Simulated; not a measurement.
Elements on the sites of an ideal fcc lattice, at a guessed lattice constant:

```xyz
16
Lattice="-3.6877 3.6877 -3.6877 3.6877 3.6877 3.6877 3.6877 -3.6877 -3.6877" Properties=species:S:1:pos:R:3 pbc="T T T"
Ni    1.8439   -1.8439   -3.6877
Ni    3.6877    1.8439   -1.8439
Ni    0.0000    1.8439   -1.8439
Ni    1.8439    3.6877   -1.8439
Ni    0.0000    0.0000    0.0000
Ni    1.8439    1.8439    0.0000
Ni   -1.8439    3.6877   -1.8439
Ni    0.0000    3.6877    0.0000
Cu    1.8439    1.8439   -3.6877
Cu    1.8439    0.0000   -1.8439
Cu    3.6877    0.0000    0.0000
Cu    3.6877    1.8439    1.8439
Cu    1.8439    3.6877    1.8439
Ag    3.6877   -1.8439   -1.8439
Ag    0.0000    0.0000   -3.6877
Ag   -1.8439    1.8439   -3.6877
```

Cell and atoms were relaxed without symmetry on coarser meshes and computed once more. Theory: DFT PBE, scalar-relativistic, plane waves, PAW.

Plane waves to 420 eV, a k mesh through Γ of 5×5×6 on the computed 16-atom cell and Gaussian smearing (0.10 eV); collinear spin from starting moments 0.4 0.38 0.46 0.42 0.36 0.39 0.38 0.43 0 0 0 0 0 0 0 0 μB.

The relaxation ran on 3×3×3 k points with a smearing of 0.1 eV, from sites shaken by 0.02 Å.

Problem. What does the relaxation give?

Solution. A volume of 12.51 Å³/atom and no gap on the mesh. It lies 0.14 eV/atom above the elements' standard states (static lattices, no corrections for gases). The atoms leave their sites by 0.08 Å (root mean square) and 0.12 Å at most, and the cell stretches by up to 0.9 % at fixed volume. One magnetic start was tried.

```
CELL_PARAMETERS angstrom
-3.66347 3.66782 -3.68041
3.66688 3.71493 3.72410
3.65950 -3.71152 -3.72013
ATOMIC_POSITIONS crystal
Ni 0.25439 0.99784 0.76467
Ni 0.49759 0.74368 0.74346
Ni 0.49506 0.26130 0.24022
Ni 0.74706 0.73311 0.50275
Ni 0.00575 0.99847 0.99556
Ni 0.25508 0.49155 0.25884
Ni 0.74652 0.25345 0.00830
Ni 0.50844 0.48968 0.00627
Cu 0.74887 0.51374 0.75658
Cu 0.26022 0.26289 0.50168
Cu 0.00483 0.51284 0.49906
Cu 0.99301 0.73503 0.24434
Cu 0.24454 0.75455 0.99245
Ag 0.01155 0.25893 0.76269
Ag 0.48749 0.99623 0.49967
Ag 0.75066 0.99309 0.23864
```

Cost: 2 runs of about 33 core-minutes in all (earlier runs that led there not counted), on Intel Xeon 6975P-C (Granite Rapids) (shared hosts).